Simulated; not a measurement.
# ThGe₂ in the ZrSi2-type structure

Method: PBE, scalar-relativistic; no spin polarisation; PAW, 420 eV, Γ-centred 8×8×8 mesh, 0.05 eV Gaussian smearing; PAW files: the program's generated set soft_2.

```
Th Ge
1.0
     2.08831   -8.45268    0.00000
     2.08831    8.45268    0.00000
     0.00000    0.00000    4.02891
Th Ge
2 4
Direct
  0.60764 0.39236 0.25000
  0.39236 0.60764 0.75000
  0.95150 0.04850 0.25000
  0.04850 0.95150 0.75000
  0.24897 0.75103 0.25000
  0.75103 0.24897 0.75000
```

The cell came from substitution into a structure type; whether the compound takes it is for experiment to say.

Path: Γ–Y–C0 | Σ0–Γ–Z–A0 | E0–T–Y | Γ–S–R–Z–T, with Γ = (0.000, 0.000, 0.000), Y = (-0.500, 0.500, 0.000), C0 = (-0.265, 0.735, 0.000), Σ0 = (0.265, 0.265, 0.000), Z = (0.000, 0.000, 0.500), A0 = (0.265, 0.265, 0.500), E0 = (-0.265, 0.735, 0.500), T = (-0.500, 0.500, 0.500), S = (0.000, 0.500, 0.000), R = (0.000, 0.500, 0.500) in reciprocal vectors of the calculation's cell.

Q: Is it a metal or an insulator, and if it has a gap, where are the band edges on this path?

A: A metal: bands cross the Fermi level.

Bands as a text map, energy in eV from the Fermi level (dashes), each leg drawn with the same width:
```
  3.57 |  *****   *******    ** * *   *****  ****  ********* **      ***
  3.21 |**************************       **** *************    *********
  2.86 |************* ***** ****            **********  **      *****   
  2.50 |****************************************************************
  2.14 |*********************** ******** ***********************    ****
  1.79 |********* ************************** ***************************
  1.43 |************* ** ****** *  ***      ******* **   ****           
  1.07 |******** **** ****** *    *   ** **** ********  ***  *  *  *****
  0.71 |******* * ***** ***** **        *   ******** ***      *  **     
  0.36 |    **** ****  **   *    *       *   * **  *** **      *        
  0.00 |-----**********-----*--**---------**--***----***--------********
 -0.36 |**  *   ****** ***** ***          **     **** ***        **** **
 -0.71 |  **   ****   *      ** ******   *  **       *  ** ******       
 -1.07 |   **** *  ******   *****     * *   *****   ********    ****    
 -1.43 |*********      ********        *** * *********   *          *** 
 -1.79 |******** ************* **     ** **** ******  ******   *********
 -2.14 |**********     ***** **  ***** **   *********    *******        
 -2.50 | * **** **    **      *       *     *  ** * **   *    *         
 -2.86 |  *       ****  *          ***     * *     *  *** ****          
 -3.21 |   ****        *   *      *     ***   ***   *     *         ****
 -3.57 |       *      *        ***     *   *              *   ******    
 -3.93 |        *                  *  *     **       *  ** * *          
 -4.29 |         *****      * *     **                **    *           
 -4.64 |*******          *** *                 ****                     
 -5.00 |                                      *                         
 -5.36 |       *   ***  *   *                      *   *                
 -5.71 |          *   *                               * *               
 -6.07 |        **                           *      **                  
        Γ    Y     CΣ     Γ    Z    AE    T     YΓ     S    R    Z     T
```

It ran for 85 s on 4 threads of Intel(R) Xeon(R) Platinum 8175M CPU @ 2.50GHz (Skylake/Cascade Lake), with other jobs on the host, peak memory 1.8 GiB.

For elements this heavy, spin–orbit coupling would shift levels and gaps; it isn't included here.
